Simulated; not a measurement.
Rb2O, Rb2S, Rb2Te: one prototype (antifluorite), with O, S, Te on the same site. Each was relaxed with r2SCAN, and the gaps are read on those cells (d direct, i indirect). (Simulation; spin polarisation is off.)

```csv
compound,a (Å),"gap, PBE (eV)","gap, r2SCAN (eV)","gap, HSE06 (eV)","mean ε∞, r2SCAN",G0W0@PBE gap (eV)
Rb2O,6.749,1.49 i (X → Γ),1.82 i (X → Γ),2.68 i (X → Γ),3.2,"2.57 (569 empty bands, 220 eV, 4×4×4)"
Rb2S,7.769,2.02 i (X → Γ),2.36 i (X → Γ),2.92 i (X → Γ),3.0,"3.49 (868 empty bands, 220 eV, 4×4×4)"
Rb2Te,8.552,1.91 i (X → Γ),2.29 i (X → Γ),2.66 i (X → Γ),3.2,"3.26 (466 empty bands, 120 eV, 4×4×4)"
```
G0W0 gaps are PBE's gap plus the shift on the mesh. G0W0 values are finite-basis, finite-mesh values.

From Rb2O to Rb2S, a changes by +1.020 Å and the HSE06 gap by +0.24 eV. From Rb2S to Rb2Te, a changes by +0.783 Å and the HSE06 gap by -0.26 eV.

No spin-orbit coupling is included; it can move band edges with weight on the heavy atoms by tenths of an eV.

The meshes of the hybrids are coarse, so their gaps aren't converged to the digits shown.

Timing: 24 timed runs behind this (inputs of 3 atoms) took 2.6 s to 14 min of wall time each (median 22 s), on 2 threads of Arm Neoverse V1 or Intel Xeon Platinum 8375C (Ice Lake), where recorded. Some hosts were shared with other jobs. The program was a development build.
